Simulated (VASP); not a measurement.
Here is a VASP 6.6.1 calculation.

The input POSCAR:

```
SnS
1.0
    3.6631762100      0.0000000000      0.0000000000
    0.0000000000      3.6631762100      0.0000000000
    0.0000000000      0.0000000000      3.6631762100
Sn S
1 1
Direct
    0.0000000000      0.0000000000      0.0000000000
    0.5000000000      0.5000000000      0.5000000000
```

INCAR.step1

```
SYSTEM = SnS
PREC = Accurate
ENCUT = 520
EDIFF = 1E-7
ISMEAR = -1
SIGMA = 0.05
LREAL = .FALSE.
LASPH = .TRUE.
NELM = 80
ALGO = Normal
ISIF = 2
LWAVE = .FALSE.
LCHARG = .TRUE.
GGA = AM
NBANDS = 17
```

KPOINTS.step1

```
Automatic mesh
0
G
  7 7 7
  0 0 0
```

Contents of INCAR.step2:

```
SYSTEM = SnS
PREC = Accurate
ENCUT = 520
EDIFF = 1E-7
ISMEAR = 0
SIGMA = 0.05
LREAL = .FALSE.
LASPH = .TRUE.
NELM = 80
ALGO = Normal
ISIF = 2
LWAVE = .FALSE.
LCHARG = .FALSE.
GGA = AM
NBANDS = 17
ICHARG = 11
```

The input KPOINTS.step2:

```
path GXMGRX,MR
20
line-mode
reciprocal
 0.0000000000  0.0000000000  0.0000000000  G
 0.0000000000  0.5000000000  0.0000000000  X

 0.0000000000  0.5000000000  0.0000000000  X
 0.5000000000  0.5000000000  0.0000000000  M

 0.5000000000  0.5000000000  0.0000000000  M
 0.0000000000  0.0000000000  0.0000000000  G

 0.0000000000  0.0000000000  0.0000000000  G
 0.5000000000  0.5000000000  0.5000000000  R

 0.5000000000  0.5000000000  0.5000000000  R
 0.0000000000  0.5000000000  0.0000000000  X

 0.5000000000  0.5000000000  0.0000000000  M
 0.5000000000  0.5000000000  0.5000000000  R
```

Potentials or basis: VASP PAW PBE potentials, release 64 (Sn_d, S).

Launch:

```bash
$ cat potpaw_PBE.64/Sn_d/POTCAR potpaw_PBE.64/S/POTCAR > POTCAR
$ cp INCAR.step1 INCAR
$ cp KPOINTS.step1 KPOINTS
$ mpirun -np 1 vasp_std > vasp.out
$ cp INCAR.step2 INCAR
$ cp KPOINTS.step2 KPOINTS
$ mpirun -np 1 vasp_std > vasp.out
```

(1) What does it give for the band gap along the path?

## Answers

(1) none (metal or under the smearing width).

Caveat: spin-orbit coupling is left out, which moves the levels of the heavy elements.

The AM05 band structure behind this (2 atoms in its input) took 38 s on one MPI rank of Intel Xeon Platinum 8488C (Sapphire Rapids). The host was shared, so the time is rough.
